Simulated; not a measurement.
Theory: DFT PBE, scalar-relativistic, plane waves, PAW. All cells share a 420 eV cutoff and Γ-centred k meshes spaced at most about 0.3 Å⁻¹ (about 0.25 or finer for metals, 2π included). No spin polarisation.

All energies are static (0 K, no zero-point motion).

Compare these two cells of Si₂Ge₂Ir, each relaxed at this level.

A.

Space group P3_121 (No. 152). a = 5.970 Å, b = 5.970 Å, c = 8.403 Å, α = 90.00°, β = 90.00°, γ = 120.00°
```
atom  site  symmetry       x       y       z
  Si    6c         1  0.2352  0.1411  0.1704
  Ge    6c         1  0.2236  0.5445  0.2306
  Ir    3a       .2.  0.4752  0.0000  0.3333
```

B.

Space group P3_121 (No. 152). a = 6.014 Å, b = 6.014 Å, c = 8.123 Å, α = 90.00°, β = 90.00°, γ = 120.00°
```csv
atom,site,symmetry,x,y,z
Si,6c,1,0.2371,0.6759,0.1193
Ge,6c,1,0.2352,0.2362,0.2172
Ir,3a,.2.,0.4571,0.0000,0.3333
```

Task: Which is lower in energy, and by how much?

Result: B is lower, by 47 meV/atom. A has space group P3_121 (No. 152), 17.3 Å³/atom and no gap on its mesh; B has space group P3_121 (No. 152), 17.0 Å³/atom and no gap. The shortest distance is 2.42 Å (Si–Ir) in A and 2.45 Å (Si–Ir) in B. A holds Si–Si pairs (shortest 2.43 Å) and Ge–Ge pairs (shortest 2.55 Å); B holds Ge–Ge pairs (shortest 2.58 Å). In A, around Si lie 2 Ir at 2.42–2.52 Å, 1 Si at 2.43 Å, 1 Ge at 2.50 Å and 1 Ge at 2.91 Å; around Ge lie 1 Si at 2.50 Å, 1 Ir at 2.51 Å, 1 Ge at 2.55 Å and 1 Ir at 2.69 Å; around Ir lie 4 Si at 2.42–2.52 Å, 2 Ge at 2.51 Å and 2 Ge at 2.69 Å. In B, around Si lie 2 Ir at 2.45–2.54 Å, 1 Si at 2.59 Å, 1 Ge at 2.59 Å, 2 Ge at 2.76–2.77 Å, 2 Si at 2.91 Å and 1 Ge at 3.21 Å; Ge has 2 Ir at 2.55–2.57 Å, 1 Ge at 2.58 Å, 1 Si at 2.59 Å and 2 Si at 2.76–2.77 Å; around Ir lie 4 Si at 2.45–2.54 Å and 4 Ge at 2.55–2.57 Å. Both come from invented guesses. The lowest form computed isn't among them: it has space group P4bm (No. 100), 16.9 Å³/atom and lies 37 meV/atom below the best shown.

These runs have no spin–orbit coupling, which can matter for Ir. Cells relaxed within their symmetry can be saddle points. Some types were kept out of the candidates beforehand, so the set may lack a known form.
